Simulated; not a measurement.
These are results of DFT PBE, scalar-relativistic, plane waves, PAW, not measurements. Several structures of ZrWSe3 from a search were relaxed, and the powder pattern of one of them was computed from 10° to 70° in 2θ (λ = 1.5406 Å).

Cu Kα1 powder pattern (kinematic, no thermal factors).
```tsv
2θ (°)	relative intensity
16.61	38
30.27	16
31.43	42
34.72	100
39.67	53
42.35	8
45.84	52
51.37	9
52.93	5
53.77	38
54.50	5
56.68	10
60.75	2
60.79	7
62.95	2
63.62	6
65.60	16
68.85	10
69.37	9
```

**Question.** Which structure gives it?
A.

```cif
data_structure
_symmetry_space_group_name_H-M 'P-3m1'
_symmetry_Int_Tables_number 164
_cell_length_a 3.4306
_cell_length_b 3.4306
_cell_length_c 24.0612
_cell_angle_alpha 90.000
_cell_angle_beta 90.000
_cell_angle_gamma 120.000
_cell_volume 245.23
loop_
_atom_site_label
_atom_site_type_symbol
_atom_site_symmetry_multiplicity
_atom_site_Wyckoff_symbol
_atom_site_fract_x
_atom_site_fract_y
_atom_site_fract_z
_atom_site_occupancy
Zr1 Zr 2 d 0.66667 0.33333 0.94742 1
W1 W 2 d 0.33333 0.66667 0.65310 1
Se1 Se 2 d 0.66667 0.33333 0.72118 1
Se2 Se 2 d 0.66667 0.33333 0.58494 1
Se3 Se 2 c 0.00000 0.00000 0.87597 1
```

B.

```cif
data_structure
_symmetry_space_group_name_H-M 'P3m1'
_symmetry_Int_Tables_number 156
_cell_length_a 3.4072
_cell_length_b 3.4072
_cell_length_c 10.6634
_cell_angle_alpha 90.000
_cell_angle_beta 90.000
_cell_angle_gamma 120.000
_cell_volume 107.21
loop_
_atom_site_label
_atom_site_type_symbol
_atom_site_symmetry_multiplicity
_atom_site_Wyckoff_symbol
_atom_site_fract_x
_atom_site_fract_y
_atom_site_fract_z
_atom_site_occupancy
Zr1 Zr 1 a 0.00000 0.00000 0.51399 1
W1 W 1 c 0.66667 0.33333 0.13955 1
Se1 Se 1 c 0.66667 0.33333 0.67675 1
Se2 Se 1 b 0.33333 0.66667 0.30755 1
Se3 Se 1 b 0.33333 0.66667 0.98715 1
```

C.

```cif
data_structure
_symmetry_space_group_name_H-M 'R3c:H'
_symmetry_Int_Tables_number 161
_cell_length_a 6.3999
_cell_length_b 6.3999
_cell_length_c 18.3682
_cell_angle_alpha 90.000
_cell_angle_beta 90.000
_cell_angle_gamma 120.000
_cell_volume 651.54
loop_
_atom_site_label
_atom_site_type_symbol
_atom_site_symmetry_multiplicity
_atom_site_Wyckoff_symbol
_atom_site_fract_x
_atom_site_fract_y
_atom_site_fract_z
_atom_site_occupancy
Zr1 Zr 6 a 0.00000 0.00000 0.20210 1
W1 W 6 a 0.00000 0.00000 0.04108 1
Se1 Se 18 b 0.35364 0.33376 0.28444 1
```

D.

```cif
data_structure
_symmetry_space_group_name_H-M 'Cmcm'
_symmetry_Int_Tables_number 63
_cell_length_a 3.4866
_cell_length_b 12.3340
_cell_length_c 9.2850
_cell_angle_alpha 90.000
_cell_angle_beta 90.000
_cell_angle_gamma 90.000
_cell_volume 399.29
loop_
_atom_site_label
_atom_site_type_symbol
_atom_site_symmetry_multiplicity
_atom_site_Wyckoff_symbol
_atom_site_fract_x
_atom_site_fract_y
_atom_site_fract_z
_atom_site_occupancy
Zr1 Zr 4 c 0.50000 0.27779 0.75000 1
W1 W 4 a 0.00000 0.00000 0.50000 1
Se1 Se 4 c 0.00000 0.09397 0.75000 1
Se2 Se 8 f 0.50000 0.14888 0.04331 1
```

**Answer.** B. Its strongest line, at 2θ = 34.72°, has d = λ/(2 sin θ) = 2.582 Å and is the (1 0 2) reflection of the conventional P3m1 cell with a = 3.407 Å, c = 10.663 Å. The others have their strongest lines at 11.0° (P-3m1); 39.0° (Cmcm); 40.8° (R3c). In energy it lies 133 meV/atom above the lowest of those shown.

These are computed cells and needn't be stable.

Timing: 4 of the runs behind this (PBE cell relaxation; inputs of 5 to 10 atoms) needed 4 to 11 min of wall time each, on one thread of Arm Neoverse V1. Launch command: `dft run input.yaml --threads 1 --pin off --max-ram 2560MiB --backend cpu --events-out ev --progress --plain --runs-dir out`. The hosts were shared, so the times are rough. The program was a development build.
